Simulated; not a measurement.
Molecular dynamics on a 1×1×1 supercell (4 atoms) of Zn2TeS (ordering on zincblende), relaxed with r2SCAN. Forces come from PBE in a PAW code: a Langevin thermostat at fixed volume, 1000 K, steps of 1 fs. Classical nuclei, no spin polarisation; a few dozen steps show the first response, not equilibrium. The structure comes from a prototype and may be hypothetical.

```yaml
crystal:
  lattice:
    - [2.0386266601, 1.177001651, 6.6565143921]
    - [-2.0386266601, 1.177001651, 6.6565143921]
    - [0.0, -2.3540033019, 6.6565143921]
  atoms:
    - { symbol: S, position: [-0.0004258613, -0.0004258613, -0.0004258613] }
    - { symbol: Te, position: [0.5011982786, 0.5011982786, 0.5011982786] }
    - { symbol: Zn, position: [0.6333611069, 0.6333611069, 0.6333611069] }
    - { symbol: Zn, position: [0.1158664758, 0.1158664758, 0.1158664758] }
kpoints:
  mp_grid: { grid: [4, 4, 4] }
hamiltonian:
  xc: pbe
scf:
  occupations: { method: fermi_dirac, width: 0.086 }
md:
  ensemble: nvt_langevin
  temperature: 1000
  timestep: 1.0
  n_steps: 40
  initial_velocities: maxwell_boltzmann
  seed: 9667
```

Command: `dft run input.yaml --threads 4 --pin off --max-ram 3686MiB --backend cpu --events-out ev --progress --plain --runs-dir out`. It took 120 s on 4 threads of Arm Neoverse N1 (shared host); peak host memory 0.51 GiB.

```csv
step,t (fs),T (K),free energy F from step 0 (meV/atom),kinetic energy (meV/atom),largest force (eV/Å)
0,0,750,0.0,96.9,0.06
1,1,780,0.2,100.8,0.10
2,2,907,0.7,117.2,0.18
3,3,972,1.5,125.7,0.25
4,4,924,2.5,119.5,0.32
5,5,814,3.8,105.2,0.39
6,6,813,5.3,105.1,0.47
7,7,932,7.2,120.5,0.55
8,8,920,9.4,118.9,0.63
9,9,913,11.9,118.0,0.72
10,10,979,14.7,126.5,0.81
11,11,1087,17.9,140.5,0.90
12,12,1001,21.3,129.3,0.99
13,13,963,25.0,124.5,1.08
14,14,910,28.7,117.6,1.17
15,15,869,32.6,112.3,1.26
16,16,854,36.6,110.4,1.35
17,17,689,40.5,89.0,1.43
18,18,814,44.6,105.2,1.52
19,19,864,48.9,111.7,1.61
20,20,798,53.2,103.1,1.70
21,21,815,57.6,105.3,1.79
22,22,832,62.4,107.6,1.88
23,23,802,67.3,103.6,1.97
24,24,708,72.3,91.6,2.06
25,25,605,77.0,78.2,2.14
26,26,513,81.4,66.4,2.21
27,27,460,85.8,59.5,2.29
28,28,526,90.4,68.0,2.36
29,29,480,94.6,62.0,2.43
30,30,481,98.2,62.2,2.48
31,31,459,101.6,59.3,2.53
32,32,383,104.2,49.6,2.57
33,33,368,106.2,47.6,2.60
34,34,432,107.8,55.8,2.62
35,35,530,109.1,68.5,2.64
36,36,508,110.6,65.7,2.67
37,37,588,111.9,76.0,2.70
38,38,587,112.8,75.9,2.72
39,39,633,112.9,81.8,2.73
40,40,536,112.2,69.2,2.71
```

The temperature starts at 750 K, is lowest at step 33 (368 K, 33 fs) and ends at 536 K. The thermostat hasn't had time to restore it. The atoms start on their lattice sites with kinetic energy alone, so much of it first passes into potential energy. The first value is 3/4 of the setting, since velocities are drawn without the motion of the centre of mass and T is counted over all atoms. By the last step the atoms have moved 0.16 Å in the root mean square, the drift of the whole cell taken out, 0.18 Å at most.

Positions (Å) and forces (eV/Å) at step 40:
```
S   -0.062  -0.207   0.043     0.484   0.358   0.159
Te  -0.055  -0.007   9.957     1.913  -1.262   1.130
Zn   0.198  -0.066  12.586    -0.465  -0.214   0.254
Zn   0.098  -0.106   2.492    -1.933   1.118  -1.542
```
